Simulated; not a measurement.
All numbers below come from an electronic-structure code, DFT PBE, scalar-relativistic, plane waves, PAW. All cells share a 420 eV cutoff and Γ-centred k meshes spaced at most about 0.3 Å⁻¹ (about 0.25 or finer for metals, 2π included). Spin is collinear in cells that carry moments; the others ran without spin or lost their moments.

Each guess is relaxed in cell and atoms at zero pressure, on a coarse mesh first where it starts far from rest and then on a converged one. The steps can't lower the symmetry of the start, but it can rise. Energies are static (0 K, no zero-point motion).

Two unrelaxed guesses for MoF:

Guess 1. (collinear spin from parallel moments)

```cif
data_structure
_symmetry_space_group_name_H-M 'F-43m'
_symmetry_Int_Tables_number 216
_cell_length_a 4.5750
_cell_length_b 4.5750
_cell_length_c 4.5750
_cell_angle_alpha 90.000
_cell_angle_beta 90.000
_cell_angle_gamma 90.000
_cell_volume 95.76
loop_
_atom_site_label
_atom_site_type_symbol
_atom_site_symmetry_multiplicity
_atom_site_Wyckoff_symbol
_atom_site_fract_x
_atom_site_fract_y
_atom_site_fract_z
_atom_site_occupancy
Mo1 Mo 4 a 0.00000 0.00000 0.00000 1
F1 F 4 d 0.25000 0.25000 0.75000 1
```

Guess 2. (collinear spin from parallel moments)

```cif
data_structure
_symmetry_space_group_name_H-M 'Fd-3m:1'
_symmetry_Int_Tables_number 227
_cell_length_a 6.3116
_cell_length_b 6.3116
_cell_length_c 6.3116
_cell_angle_alpha 90.000
_cell_angle_beta 90.000
_cell_angle_gamma 90.000
_cell_volume 251.43
loop_
_atom_site_label
_atom_site_type_symbol
_atom_site_symmetry_multiplicity
_atom_site_Wyckoff_symbol
_atom_site_fract_x
_atom_site_fract_y
_atom_site_fract_z
_atom_site_occupancy
Mo1 Mo 8 b 0.00000 0.00000 0.50000 1
F1 F 8 a 0.50000 0.00000 0.50000 1
```

**Question.** Which guess leads to the lower structure, and by how much?

**Answer.** Guess 2 ends lower, by 297 meV/atom. Guess 1: F-43m at 12.0 Å³/atom → F-43m (zinc blende type) at 14.6 Å³/atom; Guess 2: Fd-3m at 15.7 Å³/atom → Fd-3m at 12.7 Å³/atom. Counting F atoms around Mo (those within 1.25 times the shortest such distance or 1.15 times the sum of covalent radii, 1.27 where that leaves under three; a plus sign parts nearer from farther groups; the shortest distance is added where it exceeds 1.18 times the sum of covalent radii), the end of guess 1 has Mo 4 and the end of guess 2 has Mo 4+6 from 2.5 Å. End of guess 1. Conventional cell: a = 4.886 Å. Mo has 4 F at 2.12 Å; F has 4 Mo at 2.12 Å. End of guess 2. Conventional cell: a = 5.872 Å. Mo is surrounded by 4 F at 2.54 Å, 4 Mo at 2.54 Å and 6 F at 2.94 Å; F has 4 F at 2.54 Å, 4 Mo at 2.54 Å and 6 Mo at 2.94 Å.

Ends held by symmetry can be saddle points. Neither end is the lowest form computed: that has space group P-6m2 (No. 187) and lies 0.38 eV/atom below the better end. Another magnetic order may lie lower. Some structure types and database cells were kept out of the candidates from the start, so a known form may be missing.
